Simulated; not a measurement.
RbCl (rocksalt): gap against strain (uniaxial along z, other directions held)

RbCl (rocksalt), relaxed with r2SCAN, then strained (uniaxial along z, other directions held; changes of length per length, axes as in the cell below) with the atoms relaxed again within the symmetry that is left. Space group Fm-3m (No. 225), cubic; conventional cell a = 6.612 Å, 36.13 Å³ an atom. Rb has 6 Cl at 3.31 Å; Cl has 6 Rb at 3.31 Å. (Simulation; spin polarisation is off.)

```yaml
crystal:
  lattice:
    - [0.00000, 3.30581, 3.30581]
    - [3.30581, 0.00000, 3.30581]
    - [3.30581, 3.30581, 0.00000]
  atoms:
    - { symbol: Rb, position: [0.00000, 0.00000, 0.00000] }
    - { symbol: Cl, position: [0.50000, 0.50000, 0.50000] }
```

Gaps are the least over each mesh (PBE 6×6×6, r2SCAN 6×6×6, HSE06 4×4×4 when unstrained) and the special points, which keep their unstrained names; stress is the change from the unstrained cell, compression positive.

| strain (%) | gap, PBE (eV) | gap, r2SCAN (eV) | gap, HSE06 (eV) | edges, HSE06 | stress along the strain, r2SCAN (GPa) | energy rise, r2SCAN (meV/atom) |
| --- | --- | --- | --- | --- | --- | --- |
| -3.72 | 5.031 | 5.627 | 6.333 | Γ | +1.98 | 7.8 |
| 0.0 | 4.957 | 5.556 | 6.250 | Γ | 0.00 | 0.0 |
| +1.5 | 4.904 | 5.502 | 6.194 | Γ | -0.54 | 0.9 |
| +2.15 | 4.881 | 5.479 | 6.170 | Γ | -0.75 | 1.8 |
| +5.07 | 4.784 | 5.380 | 6.066 | Γ | -1.43 | 9.0 |

Question: Estimate the row for a strain of +1.92 %.

Answer:

| strain (%) | gap, PBE (eV) | gap, r2SCAN (eV) | gap, HSE06 (eV) | edges, HSE06 | stress along the strain, r2SCAN (GPa) | energy rise, r2SCAN (meV/atom) |
| --- | --- | --- | --- | --- | --- | --- |
| +1.92 | 4.889 | 5.487 | 6.178 | Γ | -0.68 | 1.4 |

Between zero and the nearest strains the slope of the HSE06 gap against strain is -0.022 eV per percent for negative and -0.037 for positive strain.

The meshes of the hybrids are coarse, so their gaps aren't converged to the digits shown.

Wall-clock times with 2 atoms in the input: PBE single point (6 runs), 0.65 to 2.4 s each; r2SCAN single point (6 runs), 1.5 to 5 s each; HSE06 single point (6 runs), 9.4 to 48 s each. They ran on 2 to 4 threads of AMD EPYC 7R13 (Zen 3), where recorded. Launch command of the longest: `dft run input.yaml --threads 4 --pin off --max-ram 3686MiB --backend cpu --events-out ev --progress --plain --runs-dir out`. Each time covers all that its run computed. Some hosts were shared with other jobs. The program was a development build.
